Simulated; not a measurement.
The calculation used an electronic-structure code, DFT PBE, scalar-relativistic, plane waves, PAW, and for the lanthanide a 4f-in-core norm-conserving potential. Settings: cutoff 630 eV, Γ-centred meshes spaced at most about 0.3 Å⁻¹, and about 0.25 Å⁻¹ or finer for metals (2π included), Gaussian smearing. No spin polarisation.

All energies are static (0 K, no zero-point motion).

Problem. Which of these relaxed structures of DyBi is the lowest in energy?
A.

```xyz
2
Lattice="3.5124 0.0000 0.0000 -1.7562 3.0419 0.0000 0.0000 0.0000 6.2988" Properties=species:S:1:pos:R:3 pbc="T T T"
Dy    0.0000    0.0000    0.0000
Bi    0.0000    0.0000    3.1494
```

B.

```xyz
2
Lattice="0.0000 3.1604 3.1604 3.1604 0.0000 3.1604 3.1604 3.1604 0.0000" Properties=species:S:1:pos:R:3 pbc="T T T"
Dy    0.0000    0.0000    0.0000
Bi    3.1604    3.1604    3.1604
```

C.

```xyz
2
Lattice="3.8822 0.0000 0.0000 0.0000 3.8822 0.0000 0.0000 0.0000 3.8822" Properties=species:S:1:pos:R:3 pbc="T T T"
Dy    0.0000    0.0000    0.0000
Bi    1.9411    1.9411    1.9411
```

Solution. B. The next of these, C, lies 276 meV/atom higher. Forms: B rock salt type, Fm-3m; C caesium chloride type, Pm-3m; A P6/mmm. Counting all near atoms (those within 1.25 times the shortest distance at each site; a plus sign parts nearer from farther groups): B has Dy 6, Bi 6; C has Dy 8+6, Bi 8+6; A has Dy 2+6, Bi 2+6. Origin: A and C, invented; B, reached from a Materials Project cell, among other starts. Shaken at random and relaxed again, B came back.

These runs have no spin–orbit coupling, which can matter for Bi. Cells without such a test can be saddle points. Some structure types and database cells were kept out of the candidates from the start, so a known form may be missing.

The lanthanide is trivalent by construction, without f bands, f moments or other valences.
